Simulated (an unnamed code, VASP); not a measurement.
## One calculation of CoO, two programs

Contents of POSCAR:

```
CoO
1.0
    2.5958776645      0.0000000000      0.0000000000
    0.0000000000      2.5958776645      0.0000000000
    0.0000000000      0.0000000000      2.5958776645
Co O
1 1
Direct
    0.0000000000      0.0000000000      0.0000000000
    0.5000000000      0.5000000000      0.5000000000
```

File INCAR.step1:

```
SYSTEM = CoO
PREC = Accurate
ENCUT = 520
ISMEAR = 0
SIGMA = 0.02
LREAL = .FALSE.
LASPH = .TRUE.
NELM = 150
LMAXMIX = 4
LDAU = .TRUE.
LDAUTYPE = 2
LDAUL = 2 -1
LDAUU = 3.32 0
LDAUJ = 0 0
NBANDS = 14
GGA = PE
ALGO = Normal
EDIFF = 1E-4
LWAVE = .TRUE.
LCHARG = .FALSE.
```

The input INCAR.step2:

```
SYSTEM = CoO
PREC = Accurate
ENCUT = 520
EDIFF = 1E-7
ISMEAR = 0
SIGMA = 0.02
LREAL = .FALSE.
LASPH = .TRUE.
NELM = 150
ALGO = Normal
ISIF = 2
LWAVE = .FALSE.
LCHARG = .FALSE.
LMAXMIX = 4
LDAU = .TRUE.
LDAUTYPE = 2
LDAUL = 2 -1
LDAUU = 3.32 0
LDAUJ = 0 0
LDAUPRINT = 1
METAGGA = R2SCAN
LMIXTAU = .TRUE.
NBANDS = 14
ISTART = 1
```

KPOINTS

```
Automatic mesh
0
G
  10 10 10
  0 0 0
```

Input for the unnamed code:

```yaml
crystal:
  lattice:
    - [2.5958776645, 0.0, 0.0]
    - [0.0, 2.5958776645, 0.0]
    - [0.0, 0.0, 2.5958776645]
  atoms:
    - { symbol: Co, position: [0.0, 0.0, 0.0] }
    - { symbol: O, position: [0.5, 0.5, 0.5] }
basis:
  ecutwfc: 500
kpoints:
  mp_grid: { grid: [10, 10, 10] }
hamiltonian:
  xc: r2scan
  hubbard: { sites: [{ species: Co, l: d, u_eff: 3.32 }] }
scf:
  occupations: { method: gaussian, width: 0.02 }
output:
  forces: true
  stress: true
  eigenvalues: true
```

Alike in both runs: task single point; functional r2SCAN; k mesh 10 × 10 × 10; occupations gaussian, width 0.02 eV; no spin polarisation; Hubbard terms Co d U = 3.32 eV.

```csv
,VASP,unnamed code
version,VASP 6.6.1,unnamed code
potentials or method,"VASP PAW PBE potentials, release 64 (Co, O)","scalar-relativistic, plane waves, PAW"
plane-wave cutoff (eV),520,500
valence electrons in the cell,15,23
```

VASP gave:

- gap on the k mesh at the Fermi level (eV): none
- pressure (GPa): -18.0

Problem. What did the unnamed code give for the same quantities?

Solution. gap on the k mesh at the Fermi level (eV): none; pressure (GPa): -15.1.

The programs project onto different local orbitals, so the same U acts differently. A gap of «none» marks a metal or a gap that the smearing closes. The two sets of potentials don't hold the same shells in valence. The unnamed code warned: «filled_band_counts_differ_across_k_points».

Caveats: the PAW data sets were made with another functional, which shifts forces and pressure a little (VASP); an odd number of electrons without spin polarisation forces a metal; a magnetic or distorted state may lie lower; the run has no spin polarisation; U without spin polarisation on a metal has little footing. Spin polarisation is off, so any magnetic state and its effect on volume and gap are missing.

Run times:

- unnamed code: 1.9 s of wall time on 1 thread of an AMD EPYC 9R45 (Zen 5), started by `dft run input.yaml --threads 1 --pin off --max-ram 2560MiB --backend cpu --events-out ev --progress --plain --runs-dir out`.

Each time is that of a single run on a host shared with other jobs, which can slow it. A run may also have computed things that aren't shown. The unnamed code was a development build.
